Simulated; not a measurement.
An input:

```yaml
crystal:
  lattice:
    - [3.0965391191, 0.0, 0.0]
    - [-1.5482695595, 2.681681541, 0.0]
    - [0.0, 0.0, 4.9782753608]
  atoms:
    - { symbol: Zr, position: [0.3333333333, 0.6666666667, 0.25] }
    - { symbol: Zr, position: [0.6666666667, 0.3333333333, 0.75] }
hamiltonian:
  xc: pbesol
  pseudopotentials:
    kind: paw
    paw:
      Zr: "pseudopotentials/Zr.paw"
basis:
  ecutwfc: 420
  fft_grid_basis: typed
kpoints:
  mp_grid: { grid: [19, 19, 10], shift: [0, 0, 0] }
magnetization:
  spin_polarized: false
scf:
  occupations: { method: fermi_dirac, width: 0.1 }
output:
  stress: true
```

and its output:

```
Warning: the record states the generating functional pbe (its physics header spells it `PBE`), which answers neither for hamiltonian.xc's functional nor for the pbesol family's — results may be inconsistent (PPs are generated against a specific XC)
Engine: dft, x86_64-unknown-linux-gnu
Pseudopotentials: kind: paw
Pseudopotential: Zr, paw, valence charge 12, recommended cutoff 420 eV (normal) 
Functional definition: PBEsol
  exchange = pbesol_x
  correlation = pbesol_c
Crystal: 2 atoms, lattice volume = 41.339 Å³
Basis set: ecut = 420 eV, 785 PW (Γ)
Bands: 16, of which v1, the nominal top of the filled ones, is band 12 counted from 1 (11 counted from 0)
Symmetry: 24 space group operations
Space group: P63/mmc (ITA 194), of the structure as read, at distance tolerance 3.5e-5 Å
k-points: 240 of 3610
Non-local potential: Zr, projectors of the file, l = 0: 3, l = 1: 2, l = 2: 2, l = 3: 2
PAW form: soft (Blöchl's): semilocal exchange-correlation on the pseudo side does not see the compensation charge
PAW frozen core: Zr, regenerated for the run's functional, and the local potential with it (the file was generated under x = pbe(κ = 0.804, μ = 0.2195149727645171), c = pbe(β = 0.06672455060314922))
PAW one-centre angular grid: Zr, 590 points (default); XC on 64 Gauss nodes
Initial density: superposition of atomic densities (neutral atoms: chi_scale 0, normalization atom), corrected by the library's trained network
Initial wavefunctions: pseudopotential atomic-orbital guess
Functional: x = pbesol(κ = 0.804, μ = 0.12345679012345678), c = pbesol(β = 0.046)
SCF iter   1: F=—  HF=-8257.205958 eV  |F-HF|=—  |Δ(HF+E_count)|=         —  Δρ=3.72e-3  dr2=2.39e-3  ethr=1.77e-3  ⟨swp⟩=4.9  Hψ=16362  notcnv=0
SCF iter   2: F=—  HF=-8257.205114 eV  |F-HF|=—  |Δ(HF+E_count)|=   8.44e-4  Δρ=2.17e-3  dr2=8.12e-4  ethr=9.94e-6  ⟨swp⟩=2.7  Hψ=8098  notcnv=0
SCF iter   3: F=—  HF=-8257.205158 eV  |F-HF|=—  |Δ(HF+E_count)|=   4.35e-5  Δρ=3.24e-4  dr2=3.72e-5  ethr=3.38e-6  ⟨swp⟩=2.1  Hψ=4577  notcnv=0
SCF iter   4: F=—  HF=-8257.205142 eV  |F-HF|=—  |Δ(HF+E_count)|=   1.53e-5  Δρ=1.01e-4  dr2=1.79e-6  ethr=1.55e-7  ⟨swp⟩=2.5  Hψ=6524  notcnv=0
SCF iter   5: F=—  HF=-8257.205142 eV  |F-HF|=—  |Δ(HF+E_count)|=   4.31e-7  Δρ=2.27e-5  dr2=1.39e-7  ethr=7.47e-9  ⟨swp⟩=2.0  Hψ=6753  notcnv=0
SCF iter   6: F=-8257.205142 eV  HF=-8257.205142 eV  |F-HF|=7.83e-9  |Δ(HF+E_count)|=   5.67e-8  Δρ=6.55e-6  dr2=1.07e-8  ethr=4.17e-10  ⟨swp⟩=3.4  Hψ=10839  notcnv=0
SCF 1 converged in 6 iterations: F = -8257.205142 eV  dr2 = 1.07e-8
SCF converged after 6 iterations
Free energy (F): -8257.205142 eV
Harris-Foulkes:  -8257.205142 eV  (|F-HF|=7.83e-9)
Internal energy: -8257.139986 eV  (E = F + TS)
E sigma→0 (E₀):  -8257.172564 eV
Entropy (-TS):   -0.065156 eV (-32.578 meV/atom)
Fermi energy:    15.869967 eV
--- Per-component energies (eV) ---
  E_band       = -144.190649
  E_kinetic    = 672.182554
  E_local      = -1144.130500  (includes V_loc(G=0)·N_el)
  E_nonlocal   = 165.594593
  E_hartree    = 354.939759
  E_xc         = -322.895942
  E_vxc        = -383.345925  (∫ρ·V_xc dr)
  E_paw        = -5801.061213  (= ΣΔE_a)
  E_vpaw       = -164.367803  (= ΣTr[D̂ρ^β])
  E_aug_tail   = 0.000047  (compensation charges beyond the density's cutoff)
  E_ewald      = -2182.100726
  E_core_change = 0.331441  (= ΣΔE_core)
  E_smearing   = -0.065156  (= −TS)
  E_closure    = -0.000000  (closes the sum)
  Σ components = -8257.205142   (vs F -8257.205142, Δ=0.00e0)
--- Stress (GPa, compression-positive) ---
        8.990327       0.000000       0.000000
        0.000000       8.990327       0.000000
        0.000000       0.000000      10.327399
  P = ⅓ Tr σ = 9.4360 GPa (94.360 kbar)
```

Timing: a run of the PBEsol equation of state behind this (2 atoms in its input) took 1.8 s of wall time on 4 threads (processor not recorded). The program was a development build.
